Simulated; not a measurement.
# Notes on Sn₁₂NO₂₃

```yaml
crystal:
  lattice:
    - [4.80148, 4.80148, 0.00000]
    - [-4.80148, 4.80148, 0.00000]
    - [0.00000, 0.00000, 9.50692]
  atoms:
    - { symbol: Sn, position: [0.00000, 0.00903, 0.00768] }
    - { symbol: Sn, position: [0.00000, 0.00000, 0.33333] }
    - { symbol: Sn, position: [0.00000, 0.00903, 0.65898] }
    - { symbol: Sn, position: [0.50000, 0.50000, 0.00000] }
    - { symbol: Sn, position: [0.50000, 0.50000, 0.33333] }
    - { symbol: Sn, position: [0.50000, 0.50000, 0.66667] }
    - { symbol: Sn, position: [0.50000, 0.00000, 0.16667] }
    - { symbol: Sn, position: [0.50000, 0.00000, 0.50000] }
    - { symbol: Sn, position: [0.50000, 0.00000, 0.83333] }
    - { symbol: Sn, position: [0.00000, 0.50000, 0.16667] }
    - { symbol: Sn, position: [0.00000, 0.50000, 0.50000] }
    - { symbol: Sn, position: [0.00000, 0.48595, 0.83333] }
    - { symbol: O, position: [0.30400, 0.00000, 0.00000] }
    - { symbol: O, position: [0.30400, 0.00000, 0.33333] }
    - { symbol: O, position: [0.30400, 0.00000, 0.66667] }
    - { symbol: O, position: [0.80400, 0.50000, 0.00000] }
    - { symbol: O, position: [0.80400, 0.50000, 0.33333] }
    - { symbol: O, position: [0.80400, 0.50000, 0.66667] }
    - { symbol: O, position: [0.69600, 0.00000, 0.00000] }
    - { symbol: O, position: [0.69600, 0.00000, 0.33333] }
    - { symbol: O, position: [0.69600, 0.00000, 0.66667] }
    - { symbol: O, position: [0.19600, 0.50000, 0.00000] }
    - { symbol: O, position: [0.19600, 0.50000, 0.33333] }
    - { symbol: O, position: [0.19600, 0.50000, 0.66667] }
    - { symbol: O, position: [0.50000, 0.69600, 0.16667] }
    - { symbol: O, position: [0.50000, 0.69600, 0.50000] }
    - { symbol: O, position: [0.50000, 0.69600, 0.83333] }
    - { symbol: O, position: [0.00000, 0.19600, 0.16667] }
    - { symbol: O, position: [0.00000, 0.19600, 0.50000] }
    - { symbol: O, position: [0.00000, 0.19600, 0.83333] }
    - { symbol: O, position: [0.50000, 0.30400, 0.16667] }
    - { symbol: O, position: [0.50000, 0.30400, 0.50000] }
    - { symbol: O, position: [0.50000, 0.30400, 0.83333] }
    - { symbol: O, position: [0.00000, 0.80400, 0.16667] }
    - { symbol: O, position: [0.00000, 0.80400, 0.50000] }
    - { symbol: N, position: [0.00000, 0.80400, 0.83333] }
```

The numbers come from plane-wave PAW DFT: PBE, collinear spin, 420 eV, 3×3×2 (shifted by 0, 0, 0.5 steps) k points, fermi-dirac occupations (width 0.0134 eV). Nothing was relaxed.

Magnetic state (reached from a saved solution, and it need not be the lowest): N36 up.

Task: Give the Bader charges.

Result: Bader charges in e: Sn +2.45 to +2.50, N -1.05, O -1.25. In the mean Sn gives up most and O takes most.

Task: Give the spin moments.

Result: N36 +0.90 μB of spin moment in Bader basins; net size 1.00 μB a cell.

Task: What does the stress say?

Result: The pressure is 8.1 GPa (compression positive), so with the atoms held at these fractions the cell would first expand; the forces are large, so a full relaxation may end otherwise. The principal stresses 5.8, 7.0, 11.5 GPa differ, so its shape would change too.

Task: Metal or insulator? Give the gap.

Result: The gap on the k mesh is 1.59 eV; the mesh may miss the band edges, so the true gap of this level can be smaller.

Origin: a cell with a point defect, so it need not be a known compound. Caveats: an odd or shifted mesh can miss the band edges, so this level's true gap may be smaller; no spin-orbit coupling, which can shift this gap by tenths of an eV; atoms or cell far from equilibrium.

Time and hardware: the run behind this (36 atoms in its input) took 2.1 min of wall time on 4 threads (processor not recorded). The program was a development build.
